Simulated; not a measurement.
**BiSCl: a single-point run**

Aim: a sound single-point run of BiSCl. The structure is shown as the input types it. The cell is built on a prototype (Janus 1T monolayer) and needn't be the phase found in nature.

Method: density functional or hybrid calculation with the settings of its input, plane waves (as first typed).

1 further run of the same task is left out (it didn't finish).

## Step 1: The structure to begin with

The structure is trigonal, space group P3m1 (No. 156). The conventional cell has a = 4.038 Å, b = 4.038 Å, c = 29.822 Å, α = 90.00°, β = 90.00°, γ = 120.00°. Around Bi (site symmetry 3m) lie 3 S at 2.73 Å and 3 Cl at 2.92 Å. S (site symmetry 3m) is surrounded by 3 Bi at 2.73 Å. Cl (site symmetry 3m) is surrounded by 3 Bi at 2.92 Å.

Structure file:

```xyz
3
Lattice="4.0378 0.0000 0.0000 -2.0189 3.4968 0.0000 0.0000 0.0000 29.8220" Properties=species:S:1:pos:R:3 pbc="T T T"
Bi    0.0000    0.0000    9.1142
S     0.0000    2.3312   10.5282
Cl    2.0189    1.1656    7.3576
```

## Step 2: Input and run

Contents of input.yaml:

```yaml
crystal:
  lattice:
    - [4.0377623719, 0.0, 0.0]
    - [-2.0188811859, 3.4968047885, 0.0]
    - [0.0, 0.0, 29.8220220616]
  atoms:
    - { symbol: Bi, position: [0.0, 0.0, 0.3056195676] }
    - { symbol: S, position: [0.3333333333, 0.6666666667, 0.3530346253] }
    - { symbol: Cl, position: [0.6666666667, 0.3333333333, 0.2467170105] }
  periodic: [true, true, false]
kpoints:
  mp_grid: { grid: [6, 6, 1] }
hamiltonian:
  xc: pbesol
scf:
  occupations: { method: fixed }
  n_extra_bands: 4
  max_iter: 57
output:
  forces: true
  stress: true
  eigenvalues: true
basis:
  ecutwfc: 120
```

The run is started by

```bash
$ dft run input.yaml --threads 4 --pin off --max-ram 4608MiB --backend cpu --events-out ev --progress --plain --runs-dir out
```

Q: Will this input give a usable result? If not, why, and what should change?

The run converged and reported no error, with warnings (cutoff below recommended, metallic iterate, slab electrons at coulomb cutoff). Its log warns: «basis.ecutwfc = 120 eV is below the records' recommended 420 eV ...»

Look at the input: basis.ecutwfc is 120. The basis cutoff is far too low: the plane waves can't represent the orbitals near the cores. The potentials' recommended cutoff is 420 eV.

Run again and compare: delete basis.ecutwfc (the default then holds).

Run times: of two timed runs behind this (inputs of 3 atoms), the shorter needed 1.6 s of wall time and the longer 3.8 s, on 4 threads of Arm Neoverse N1. Among them: PBEsol single point, 3.8 s. The hosts were shared with other jobs. The program was a development build.
